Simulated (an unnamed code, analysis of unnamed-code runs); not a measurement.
# Ge3N4(100): segregation of V_N

Question: does neutral V_N prefer the (100) surface of Ge3N4 or the inside, and by how much? The same defect is put at one site in each of several layers from the top towards the middle of one slab. Model: a cell of 84 host atoms with 1 N taken out.

Method: plane-wave PAW DFT, PBE; a slab with vacuum, neutral defects, in the unnamed code.

This is a report of a sequence of runs, with most program output left out.

## 1. Set-up

The cell holds 83 atoms: 36 Ge and 47 N. Its edges and angles: a = 9.251 Å, b = 8.051 Å, c = 27.000 Å, α = 90.0°, β = 90.0°, γ = 90.0°. It derives from Ge3N4 (space group P6_3/m), repeated 3×1×1. Vacuum lies along c. Nearest the centre at fractional (0.583, 0.086, 0.765): Ge35 at 1.76 Å, Ge62 at 1.76 Å, N80 at 3.08 Å, N25 at 3.08 Å, N76 at 3.18 Å, N49 at 3.18 Å, N78 at 3.30 Å, N51 at 3.30 Å.

The cell's shortest repeat is 8.1 Å.

## 2. The clean slab

The slab is cut stoichiometric, symmetric and without a dipole, at the in-plane lattice of the database's bulk structure, and all its atoms relax. Miller indices refer to pymatgen's conventional standard cell, whose axes can be ordered otherwise than in the space-group symbol.

File slab/input.yaml:

```yaml
crystal:
  lattice:
    - [0.0, 3.083521, 0.0]
    - [-8.050931, 0.0, 0.0]
    - [0.0, 0.0, 27.0]
  atoms:
    - { symbol: Ge, position: [0.25, 0.5709104, 0.4558803] }
    - { symbol: Ge, position: [0.75, 0.2823164, 0.3950703] }
    - { symbol: Ge, position: [0.75, 0.038594, 0.3025763] }
    - { symbol: Ge, position: [0.25, 0.961406, 0.43919] }
    - { symbol: Ge, position: [0.25, 0.7176836, 0.346696] }
    - { symbol: Ge, position: [0.75, 0.4290896, 0.2858859] }
    - { symbol: Ge, position: [0.25, 0.0709104, 0.7141141] }
    - { symbol: Ge, position: [0.75, 0.7823164, 0.653304] }
    - { symbol: Ge, position: [0.75, 0.538594, 0.56081] }
    - { symbol: Ge, position: [0.25, 0.4614061, 0.6974237] }
    - { symbol: Ge, position: [0.25, 0.2176836, 0.6049297] }
    - { symbol: Ge, position: [0.75, 0.9290897, 0.5441197] }
    - { symbol: "N", position: [0.25, 0.75, 0.4139221] }
    - { symbol: "N", position: [0.75, 0.25, 0.3278442] }
    - { symbol: "N", position: [0.25, 0.3879012, 0.4146877] }
    - { symbol: "N", position: [0.75, 0.0711743, 0.4217331] }
    - { symbol: "N", position: [0.75, 0.5667269, 0.4929546] }
    - { symbol: "N", position: [0.25, 0.4332731, 0.2488116] }
    - { symbol: "N", position: [0.75, 0.6120988, 0.3270785] }
    - { symbol: "N", position: [0.25, 0.9288257, 0.3200331] }
    - { symbol: "N", position: [0.25, 0.25, 0.6721558] }
    - { symbol: "N", position: [0.75, 0.75, 0.5860779] }
    - { symbol: "N", position: [0.25, 0.8879012, 0.6729215] }
    - { symbol: "N", position: [0.75, 0.5711743, 0.6799669] }
    - { symbol: "N", position: [0.75, 0.0667269, 0.7511884] }
    - { symbol: "N", position: [0.25, 0.9332731, 0.5070454] }
    - { symbol: "N", position: [0.75, 0.1120988, 0.5853123] }
    - { symbol: "N", position: [0.25, 0.4288257, 0.5782669] }
basis:
  ecutwfc: 420
  xc_grid: 2
hamiltonian:
  xc: pbe
  pseudopotentials: { kind: paw, paw: { folder: soft_1 } }
kpoints:
  mp_grid: { grid: [6, 2, 1] }
scf:
  occupations: { method: fermi_dirac, width: 0.01 }
  max_iter: 80
relax:
  f_tol: 0.01
  max_steps: 100
  random_displacement: { amplitude: 0.03, seed: 1438 }
output:
  forces: true
  eigenvalues: true
```

Launch:

```console
dft run input.yaml --threads 32 --pin off --max-ram 84787MiB --backend cuda --events-out ev --progress --plain --runs-dir out --max-vram 78GiB
```

Run time: 14 s. Hardware: 1 × NVIDIA GB200 with 32 threads of Arm Neoverse V2, shared host; peak memory 1.1 GiB.

Relaxation path:

```tsv
step	energy less that of the first step (eV)	largest force component (eV/Å)
1	0.0000	2.6705
2	-0.7538	1.8822
3	-1.2452	0.9085
4	-1.5459	0.9953
5	-1.7364	1.1345
6	-2.0761	0.7931
7	-2.3942	0.9342
8	-2.6108	0.5477
9	-2.7419	1.0246
10	-2.9195	0.3553
11	-2.9399	0.4568
12	-2.9826	0.0596
13	-2.9838	0.0466
14	-2.9844	0.0143
15	-2.9845	0.0065
```

The atoms that moved most (Å, from the sites as typed, ahead of the random displacement, the mean shift of all atoms taken out):

```tsv
atom	dx	dy	dz	length
Ge3	0.302	0.000	0.851	0.903
Ge10	-0.302	0.000	-0.851	0.903
Ge6	0.420	0.000	-0.581	0.717
Ge7	-0.419	0.000	0.581	0.716
Ge2	-0.469	0.000	-0.485	0.675
Ge11	0.468	0.000	0.485	0.674
N23	-0.522	0.000	-0.207	0.562
N19	0.522	0.000	0.207	0.562
```

With the common shift taken out, atoms move by up to 0.90 Å from the bulk-cut sites, and by up to 0.85 Å along the normal.

On a dense mesh the slab's energy differs by 1 meV an atom, so the sampling is kept; the layers are compared at one sampling, where most of this error should cancel, which was not tested.

## 3. Does the supercell reconstruct?

The clean supercell is relaxed from displaced atoms, since a reconstruction that only the larger cell allows would otherwise be counted to the defect.

File pristine.relax/input.yaml:

```yaml
crystal:
  lattice:
    - [0.0, 9.250563, 0.0]
    - [-8.050931, 0.0, 0.0]
    - [0.0, 0.0, 27.0]
  atoms:
    - { symbol: Ge, position: [0.08299238, 0.54165916, 0.45984999] }
    - { symbol: Ge, position: [0.24965777, 0.34031452, 0.37706622] }
    - { symbol: Ge, position: [0.24966089, 0.00087771, 0.33407685] }
    - { symbol: Ge, position: [0.08299395, 0.94245489, 0.43380496] }
    - { symbol: Ge, position: [0.08299358, 0.6705872, 0.34920295] }
    - { symbol: Ge, position: [0.24965181, 0.37677407, 0.26434094] }
    - { symbol: Ge, position: [0.08297761, 0.12280196, 0.73561135] }
    - { symbol: Ge, position: [0.24966076, 0.82903758, 0.6507646] }
    - { symbol: Ge, position: [0.24966072, 0.55712381, 0.56616391] }
    - { symbol: Ge, position: [0.08299509, 0.49874622, 0.66589654] }
    - { symbol: Ge, position: [0.08299054, 0.15937273, 0.62288857] }
    - { symbol: Ge, position: [0.2496597, 0.95791867, 0.54011843] }
    - { symbol: "N", position: [0.08300954, 0.7191491, 0.41709389] }
    - { symbol: "N", position: [0.24963148, 0.21952325, 0.31988253] }
    - { symbol: "N", position: [0.08299217, 0.36305739, 0.41536419] }
    - { symbol: "N", position: [0.24966115, 0.03402152, 0.40538957] }
    - { symbol: "N", position: [0.24965944, 0.53373744, 0.49812991] }
    - { symbol: "N", position: [0.0829851, 0.41302119, 0.2344802] }
    - { symbol: "N", position: [0.24965916, 0.54704431, 0.33472411] }
    - { symbol: "N", position: [0.08299428, 0.87929985, 0.31827632] }
    - { symbol: "N", position: [0.08294765, 0.2801022, 0.68008335] }
    - { symbol: "N", position: [0.24967986, 0.78042559, 0.5828757] }
    - { symbol: "N", position: [0.08299299, 0.95259155, 0.66523153] }
    - { symbol: "N", position: [0.2496619, 0.6203282, 0.68168985] }
    - { symbol: "N", position: [0.24964269, 0.0865388, 0.76546892] }
    - { symbol: "N", position: [0.08299295, 0.96581314, 0.50183899] }
    - { symbol: "N", position: [0.24965821, 0.1365436, 0.58459414] }
    - { symbol: "N", position: [0.0829946, 0.46552845, 0.59458194] }
    - { symbol: Ge, position: [0.41632571, 0.54165916, 0.45984999] }
    - { symbol: Ge, position: [0.5829911, 0.34031452, 0.37706622] }
    - { symbol: Ge, position: [0.58299423, 0.00087771, 0.33407685] }
    - { symbol: Ge, position: [0.41632728, 0.94245489, 0.43380496] }
    - { symbol: Ge, position: [0.41632692, 0.6705872, 0.34920295] }
    - { symbol: Ge, position: [0.58298514, 0.37677407, 0.26434094] }
    - { symbol: Ge, position: [0.41631094, 0.12280196, 0.73561135] }
    - { symbol: Ge, position: [0.58299409, 0.82903758, 0.6507646] }
    - { symbol: Ge, position: [0.58299405, 0.55712381, 0.56616391] }
    - { symbol: Ge, position: [0.41632842, 0.49874622, 0.66589654] }
    - { symbol: Ge, position: [0.41632388, 0.15937273, 0.62288857] }
    - { symbol: Ge, position: [0.58299303, 0.95791867, 0.54011843] }
    - { symbol: "N", position: [0.41634288, 0.7191491, 0.41709389] }
    - { symbol: "N", position: [0.58296481, 0.21952325, 0.31988253] }
    - { symbol: "N", position: [0.4163255, 0.36305739, 0.41536419] }
    - { symbol: "N", position: [0.58299448, 0.03402152, 0.40538957] }
    - { symbol: "N", position: [0.58299278, 0.53373744, 0.49812991] }
    - { symbol: "N", position: [0.41631843, 0.41302119, 0.2344802] }
    - { symbol: "N", position: [0.58299249, 0.54704431, 0.33472411] }
    - { symbol: "N", position: [0.41632762, 0.87929985, 0.31827632] }
    - { symbol: "N", position: [0.41628098, 0.2801022, 0.68008335] }
    - { symbol: "N", position: [0.5830132, 0.78042559, 0.5828757] }
    - { symbol: "N", position: [0.41632632, 0.95259155, 0.66523153] }
    - { symbol: "N", position: [0.58299523, 0.6203282, 0.68168985] }
    - { symbol: "N", position: [0.58297602, 0.0865388, 0.76546892] }
    - { symbol: "N", position: [0.41632628, 0.96581314, 0.50183899] }
    - { symbol: "N", position: [0.58299154, 0.1365436, 0.58459414] }
    - { symbol: "N", position: [0.41632794, 0.46552845, 0.59458194] }
    - { symbol: Ge, position: [0.74965904, 0.54165916, 0.45984999] }
    - { symbol: Ge, position: [0.91632443, 0.34031452, 0.37706622] }
    - { symbol: Ge, position: [0.91632756, 0.00087771, 0.33407685] }
    - { symbol: Ge, position: [0.74966062, 0.94245489, 0.43380496] }
    - { symbol: Ge, position: [0.74966025, 0.6705872, 0.34920295] }
    - { symbol: Ge, position: [0.91631847, 0.37677407, 0.26434094] }
    - { symbol: Ge, position: [0.74964427, 0.12280196, 0.73561135] }
    - { symbol: Ge, position: [0.91632742, 0.82903758, 0.6507646] }
    - { symbol: Ge, position: [0.91632738, 0.55712381, 0.56616391] }
    - { symbol: Ge, position: [0.74966175, 0.49874622, 0.66589654] }
    - { symbol: Ge, position: [0.74965721, 0.15937273, 0.62288857] }
    - { symbol: Ge, position: [0.91632637, 0.95791867, 0.54011843] }
    - { symbol: "N", position: [0.74967621, 0.7191491, 0.41709389] }
    - { symbol: "N", position: [0.91629815, 0.21952325, 0.31988253] }
    - { symbol: "N", position: [0.74965883, 0.36305739, 0.41536419] }
    - { symbol: "N", position: [0.91632782, 0.03402152, 0.40538957] }
    - { symbol: "N", position: [0.91632611, 0.53373744, 0.49812991] }
    - { symbol: "N", position: [0.74965176, 0.41302119, 0.2344802] }
    - { symbol: "N", position: [0.91632583, 0.54704431, 0.33472411] }
    - { symbol: "N", position: [0.74966095, 0.87929985, 0.31827632] }
    - { symbol: "N", position: [0.74961432, 0.2801022, 0.68008335] }
    - { symbol: "N", position: [0.91634653, 0.78042559, 0.5828757] }
    - { symbol: "N", position: [0.74965966, 0.95259155, 0.66523153] }
    - { symbol: "N", position: [0.91632857, 0.6203282, 0.68168985] }
    - { symbol: "N", position: [0.91630935, 0.0865388, 0.76546892] }
    - { symbol: "N", position: [0.74965961, 0.96581314, 0.50183899] }
    - { symbol: "N", position: [0.91632487, 0.1365436, 0.58459414] }
    - { symbol: "N", position: [0.74966127, 0.46552845, 0.59458194] }
basis:
  ecutwfc: 420
  xc_grid: 2
hamiltonian:
  xc: pbe
  pseudopotentials: { kind: paw, paw: { folder: soft_1 } }
kpoints:
  mp_grid: { grid: [2, 2, 1] }
scf:
  occupations: { method: fermi_dirac, width: 0.01 }
  max_iter: 100
output:
  forces: true
relax:
  f_tol: 0.015
  max_steps: 80
  random_displacement: { amplitude: 0.05, seed: 1447 }
```

It took 7.7 s on 1 × NVIDIA GB200 with 32 threads; peak memory 1.5 GiB.

Atoms end at most 0.00 Å from the small cell's positions, so the small cell's structure is at least a local minimum.

## 4. The defect, layer by layer

Each layer's defect is relaxed from random displacements. Layer 1 is shown in full.

File layer1_M1.relax/input.yaml:

```yaml
crystal:
  lattice:
    - [0.0, 9.250563, 0.0]
    - [-8.050931, 0.0, 0.0]
    - [0.0, 0.0, 27.0]
  atoms:
    - { symbol: Ge, position: [0.08298613, 0.54175465, 0.45985018] }
    - { symbol: Ge, position: [0.24966282, 0.34031646, 0.37707348] }
    - { symbol: Ge, position: [0.24965184, 0.00095107, 0.33405199] }
    - { symbol: Ge, position: [0.08299015, 0.94262009, 0.43379569] }
    - { symbol: Ge, position: [0.08299567, 0.67066303, 0.34921853] }
    - { symbol: Ge, position: [0.24966545, 0.37699395, 0.26435753] }
    - { symbol: Ge, position: [0.0829823, 0.12282212, 0.73563971] }
    - { symbol: Ge, position: [0.24966212, 0.82884881, 0.65074954] }
    - { symbol: Ge, position: [0.24965672, 0.55697804, 0.56614941] }
    - { symbol: Ge, position: [0.08299054, 0.49859619, 0.66587749] }
    - { symbol: Ge, position: [0.08299254, 0.15908456, 0.62291544] }
    - { symbol: Ge, position: [0.2496499, 0.95781937, 0.54011214] }
    - { symbol: "N", position: [0.08296945, 0.71928082, 0.41709529] }
    - { symbol: "N", position: [0.24967109, 0.21958899, 0.31987791] }
    - { symbol: "N", position: [0.08298562, 0.36315141, 0.41536265] }
    - { symbol: "N", position: [0.24965424, 0.0341967, 0.40538429] }
    - { symbol: "N", position: [0.24966288, 0.53379027, 0.49810712] }
    - { symbol: "N", position: [0.08299056, 0.41339649, 0.23451119] }
    - { symbol: "N", position: [0.24965623, 0.54710892, 0.33474934] }
    - { symbol: "N", position: [0.08299059, 0.87935351, 0.3182817] }
    - { symbol: "N", position: [0.08297907, 0.27998215, 0.68007284] }
    - { symbol: "N", position: [0.24966921, 0.78030634, 0.58286065] }
    - { symbol: "N", position: [0.08299689, 0.95238466, 0.66522532] }
    - { symbol: "N", position: [0.24965682, 0.62015917, 0.68167484] }
    - { symbol: "N", position: [0.24965429, 0.08653354, 0.76549517] }
    - { symbol: "N", position: [0.0829867, 0.96574974, 0.50184066] }
    - { symbol: "N", position: [0.2496493, 0.13643292, 0.58459882] }
    - { symbol: "N", position: [0.08298264, 0.46545359, 0.59455354] }
    - { symbol: Ge, position: [0.41633421, 0.54180127, 0.45984351] }
    - { symbol: Ge, position: [0.58298895, 0.34026821, 0.37707787] }
    - { symbol: Ge, position: [0.58299019, 0.00093715, 0.33404426] }
    - { symbol: Ge, position: [0.41633078, 0.94265254, 0.43379683] }
    - { symbol: Ge, position: [0.41632125, 0.6706639, 0.34920756] }
    - { symbol: Ge, position: [0.58299969, 0.37706988, 0.26437974] }
    - { symbol: Ge, position: [0.41631994, 0.12282436, 0.73562912] }
    - { symbol: Ge, position: [0.58299033, 0.82888073, 0.6507552] }
    - { symbol: Ge, position: [0.58300089, 0.55698456, 0.56616024] }
    - { symbol: Ge, position: [0.41631457, 0.49859825, 0.66587471] }
    - { symbol: Ge, position: [0.41631986, 0.15911828, 0.62290564] }
    - { symbol: Ge, position: [0.58299894, 0.95779506, 0.5401087] }
    - { symbol: "N", position: [0.41635989, 0.71930797, 0.41708701] }
    - { symbol: "N", position: [0.58298068, 0.21958393, 0.31987422] }
    - { symbol: "N", position: [0.41632745, 0.36315386, 0.41536765] }
    - { symbol: "N", position: [0.58299841, 0.03419938, 0.40537372] }
    - { symbol: "N", position: [0.58299126, 0.5338373, 0.49811671] }
    - { symbol: "N", position: [0.4163395, 0.41345976, 0.23451436] }
    - { symbol: "N", position: [0.58299155, 0.54709789, 0.33474296] }
    - { symbol: "N", position: [0.41631656, 0.87936137, 0.31827597] }
    - { symbol: "N", position: [0.41630652, 0.27998721, 0.68006995] }
    - { symbol: "N", position: [0.58302583, 0.78031328, 0.58286948] }
    - { symbol: "N", position: [0.4163164, 0.95240412, 0.66523425] }
    - { symbol: "N", position: [0.58297949, 0.62016005, 0.68166895] }
    - { symbol: "N", position: [0.4163285, 0.9657932, 0.50184285] }
    - { symbol: "N", position: [0.58299668, 0.13636477, 0.58460958] }
    - { symbol: "N", position: [0.41632995, 0.46543583, 0.59455221] }
    - { symbol: Ge, position: [0.74965258, 0.54178594, 0.45985235] }
    - { symbol: Ge, position: [0.91632031, 0.34032087, 0.3770697] }
    - { symbol: Ge, position: [0.91632968, 0.00094792, 0.33405155] }
    - { symbol: Ge, position: [0.74965828, 0.94263658, 0.43379755] }
    - { symbol: Ge, position: [0.74964966, 0.67067385, 0.34921742] }
    - { symbol: Ge, position: [0.91632699, 0.37705065, 0.2643685] }
    - { symbol: Ge, position: [0.74965048, 0.12275325, 0.73561051] }
    - { symbol: Ge, position: [0.91631183, 0.8288727, 0.65075192] }
    - { symbol: Ge, position: [0.91630874, 0.55697487, 0.56615761] }
    - { symbol: Ge, position: [0.7496608, 0.49860405, 0.66588919] }
    - { symbol: Ge, position: [0.74966067, 0.15914408, 0.62290359] }
    - { symbol: Ge, position: [0.91633049, 0.95779243, 0.54010905] }
    - { symbol: "N", position: [0.74964663, 0.71929444, 0.41709507] }
    - { symbol: "N", position: [0.91632054, 0.21958664, 0.31987488] }
    - { symbol: "N", position: [0.74965807, 0.36313932, 0.41537036] }
    - { symbol: "N", position: [0.91632404, 0.03417798, 0.40538193] }
    - { symbol: "N", position: [0.91631472, 0.53380427, 0.49811465] }
    - { symbol: "N", position: [0.74966141, 0.41348336, 0.23452099] }
    - { symbol: "N", position: [0.91632204, 0.54711815, 0.33475005] }
    - { symbol: "N", position: [0.74966233, 0.87935566, 0.31827262] }
    - { symbol: "N", position: [0.74964378, 0.27998166, 0.6800753] }
    - { symbol: "N", position: [0.91628869, 0.78030369, 0.58286636] }
    - { symbol: "N", position: [0.7496558, 0.9524274, 0.6652487] }
    - { symbol: "N", position: [0.91633089, 0.62016627, 0.68167604] }
    - { symbol: "N", position: [0.91630998, 0.08641369, 0.7654808] }
    - { symbol: "N", position: [0.74966446, 0.96578619, 0.50184114] }
    - { symbol: "N", position: [0.91632682, 0.13636475, 0.58461022] }
    - { symbol: "N", position: [0.74965435, 0.46539679, 0.59456703] }
basis:
  ecutwfc: 420
  xc_grid: 2
hamiltonian:
  xc: pbe
  pseudopotentials: { kind: paw, paw: { folder: soft_1 } }
kpoints:
  mp_grid: { grid: [2, 2, 1] }
magnetization:
  spin_polarized: true
  initial_magnetization: 1
  spin_locking: { lock_magnetization: hard }
scf:
  occupations: { method: fermi_dirac, width: 0.01 }
  max_iter: 100
output:
  forces: true
relax:
  f_tol: 0.03
  max_steps: 90
  random_displacement: { amplitude: 0.05, seed: 1439 }
```

It took 14 s on 1 × NVIDIA GB200 with 32 threads; peak memory 1.6 GiB; 72 s of CPU time.

The steps of the relaxation:

```tsv
step	energy less that of the first step (eV)	largest force component (eV/Å)
1	0.0000	2.4043
2	-1.6523	1.2161
3	-2.1543	0.1758
4	-2.1623	0.1666
5	-2.1743	0.0229
6	-2.1743	0.0229
```

The atoms that moved most (Å, from the sites as typed, ahead of the random displacement, the mean shift of all atoms taken out):

```tsv
atom	dx	dy	dz	length
Ge62	0.067	-0.043	-0.020	0.083
Ge35	0.067	0.043	-0.020	0.082
Ge39	-0.050	0.002	-0.023	0.055
Ge66	-0.050	-0.002	-0.023	0.055
N80	0.049	-0.015	-0.013	0.053
N25	0.047	0.015	-0.012	0.050
Ge7	0.041	0.000	-0.024	0.048
Ge11	-0.042	0.000	-0.010	0.043
```

The atoms nearest to the centre after the run:

```tsv
atom	distance (Å)
Ge62	1.725
Ge35	1.730
N80	3.066
N25	3.071
N76	3.191
N49	3.193
N78	3.284
N51	3.287
```

All relaxations:

```tsv
layer	depth (Å)	moment (μB)	outcome	structures computed	largest displacement from the input (Å)	time
1	0.00	1	converged	6	0.08	14 s
2	2.26	1	converged	28	1.34	1.9 min
3	4.93	1	converged	8	0.33	24 s
4	7.12	1	converged	30	0.56	2.3 min
```

The relaxation ends 26 meV an atom lower than the displaced start, with a largest force component of 0.023 eV/Å.

(Part 1 of 2 ends here.)

[Logs are printed without paths, hosts, clocks, repeated set-up lines and the standing remarks that a program may print on its own settings, such as how far it seeks lower states.]

[Hosts, paths, dates, database ids (printed as entryN), source tags and the programs' standing remarks are cut or masked in the printed files.]

[Maps of the electrostatic potential energy from the unnamed code leave out the sawtooth potential of an applied field or a dipole correction, so their vacuum need not be flat.]
